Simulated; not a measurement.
Input

```yaml
crystal:
  lattice:
    - [-1.9420091896, 1.9422233058, 1.3612341919]
    - [1.9422233058, -1.9420091896, 1.3612341919]
    - [3.2281869052, 3.2281869052, -1.3608420376]
  atoms:
    - { symbol: W, position: [3.90004e-05, 0.9999609996, 1.0] }
    - { symbol: W, position: [0.7499609996, 0.2500390004, 0.5] }
hamiltonian:
  xc: blyp
  pseudopotentials:
    kind: paw
    paw:
      W: "pseudopotentials/W.paw"
basis:
  ecutwfc: 420
  fft_grid_basis: typed
kpoints:
  mp_grid: { grid: [22, 22, 11], shift: [0, 0, 0] }
magnetization:
  spin_polarized: false
scf:
  occupations: { method: fermi_dirac, width: 0.1 }
output:
  write_density: true
  write_potential: true
  elf: true
  volumetric_format: npy
```

Output

```
Engine: dft, x86_64-unknown-linux-gnu
Pseudopotentials: kind: paw
Pseudopotential: W, paw, valence charge 14, recommended cutoff 420 eV (normal) 
Functional definition: BLYP
  parameter beta = 0.0042
  parameter a = 0.04918
  parameter b = 0.132
  parameter c = 0.2533
  parameter d = 0.349
  exchange = b88_x(beta = beta)
  correlation = lyp_c(a = a, b = b, c = c, d = d)
Crystal: 2 atoms, lattice volume = 34.138 Å³
Basis set: ecut = 420 eV, 651 PW (Γ), exchange–correlation on 48×48×64 points (8 copies of the dense FFT grid, shifted against one another)
Bands: 18, of which v1, the nominal top of the filled ones, is band 14 counted from 1 (13 counted from 0)
Symmetry: 4 space group operations
Space group: C2/c (ITA 15), of the structure as read, at distance tolerance 3.2e-5 Å
k-points: 1398 of 5324
Non-local potential: W, projectors of the file, l = 0: 3, l = 1: 2, l = 2: 2, l = 3: 1
PAW form: soft (Blöchl's): semilocal exchange-correlation on the pseudo side does not see the compensation charge
PAW frozen core: W, regenerated for the run's functional, and the local potential with it (the file was generated under x = pbe(κ = 0.804, μ = 0.2195149727645171), c = pbe(β = 0.06672455060314922))
PAW one-centre angular grid: W, 590 points (default); XC on 64 Gauss nodes
Initial density: superposition of atomic densities (neutral atoms: chi_scale 0, normalization atom), corrected by the library's trained network
Initial wavefunctions: pseudopotential atomic-orbital guess
Functional: x = b88, c = lyp
SCF iter   1: F=—  HF=-20817.381677 eV  |F-HF|=—  |Δ(HF+E_count)|=         —  Δρ=1.07e-2  dr2=3.67e-2  ethr=1.77e-3  ⟨swp⟩=5.0  Hψ=102760  notcnv=0
SCF iter   2: F=—  HF=-20817.376057 eV  |F-HF|=—  |Δ(HF+E_count)|=   5.62e-3  Δρ=6.63e-3  dr2=1.44e-2  ethr=1.31e-4  ⟨swp⟩=1.0  Hψ=36348  notcnv=0
SCF iter   3: F=—  HF=-20817.372728 eV  |F-HF|=—  |Δ(HF+E_count)|=   3.33e-3  Δρ=4.41e-4  dr2=2.62e-5  ethr=5.13e-5  ⟨swp⟩=2.4  Hψ=38044  notcnv=0
SCF iter   4: F=—  HF=-20817.372755 eV  |F-HF|=—  |Δ(HF+E_count)|=   2.73e-5  Δρ=1.05e-4  dr2=3.52e-6  ethr=9.37e-8  ⟨swp⟩=2.0  Hψ=45518  notcnv=0
iter 5 did not close the SCF: its close was put off for the readings that it lacked (scf_convergence_deferred on its scf_iter line)
SCF iter   5: F=-20817.372754 eV  HF=-20817.372754 eV  |F-HF|=4.37e-8  |Δ(HF+E_count)|=   1.16e-6  Δρ=1.85e-5  dr2=4.03e-8  ethr=1.26e-8  ⟨swp⟩=2.0  Hψ=41450  notcnv=0
SCF iter   6: F=-20817.372754 eV  HF=-20817.372754 eV  |F-HF|=3.49e-10  |Δ(HF+E_count)|=   5.49e-8  Δρ=3.32e-6  dr2=2.58e-9  ethr=1.44e-10  ⟨swp⟩=1.0  Hψ=72735  notcnv=0
SCF 1 converged in 6 iterations: F = -20817.372754 eV  dr2 = 2.58e-9
SCF converged after 6 iterations
Free energy (F): -20817.372754 eV
Harris-Foulkes:  -20817.372754 eV  (|F-HF|=3.49e-10)
Internal energy: -20817.334795 eV  (E = F + TS)
E sigma→0 (E₀):  -20817.353774 eV
Entropy (-TS):   -0.037959 eV (-18.980 meV/atom)
Fermi energy:    21.017130 eV
--- Per-component energies (eV) ---
  E_band       = -197.163099
  E_kinetic    = 897.133574
  E_local      = -1320.671831  (includes V_loc(G=0)·N_el)
  E_nonlocal   = 1.713336
  E_hartree    = 469.643196
  E_xc         = -524.532328
  E_vxc        = -465.606134  (∫ρ·V_xc dr)
  E_paw        = -17181.180817  (= ΣΔE_a)
  E_vpaw       = -249.020008  (= ΣTr[D̂ρ^β])
  E_aug_tail   = -0.000116  (compensation charges beyond the density's cutoff)
  E_ewald      = -3159.819822
  E_core_change = 0.380013  (= ΣΔE_core)
  E_smearing   = -0.037959  (= −TS)
  E_closure    = 0.000000  (closes the sum)
  Σ components = -20817.372754   (vs F -20817.372754, Δ=0.00e0)
--- Band table (eV; the first three rows and the last of 1398) ---
  k-point 0: bands = ["-52.8587", "-52.7394", "-17.6513", "-16.9796", "-16.6756", "-16.5564", "-16.5496", "-16.4626", "12.2695", "15.6432", "18.7261", "19.0587", "20.1751", "21.7548", "22.0529", "22.1730", "22.3134", "23.6715"]
  k-point 1: bands = ["-52.8563", "-52.7418", "-17.6288", "-16.9749", "-16.6865", "-16.5515", "-16.5484", "-16.4884", "12.3634", "15.6397", "18.7310", "19.0367", "20.2241", "21.5777", "21.9386", "22.1952", "22.2766", "23.5889"]
  k-point 2: bands = ["-52.8493", "-52.7489", "-17.5626", "-16.9610", "-16.7141", "-16.5633", "-16.5448", "-16.5416", "12.6385", "15.6115", "18.7568", "18.9833", "20.3714", "21.1960", "21.2965", "22.2790", "22.4497", "23.3356"]
  k-point 1397: bands = ["-52.7722", "-52.7722", "-17.5822", "-17.5822", "-16.7128", "-16.7127", "-16.6216", "-16.6215", "15.5436", "15.5438", "17.7833", "17.7835", "21.6174", "21.6179", "23.2245", "23.2251", "25.1573", "25.1574"]
```

Command:

```sh
dft run input.yaml --threads 2 --pin off --max-ram 5120MiB --backend cpu --events-out ev --progress --plain --runs-dir out
```

On 2 threads of Intel(R) Xeon(R) 6975P-C (Granite Rapids) (shared host) this took about 18 s of wall time and 34 s of CPU time.
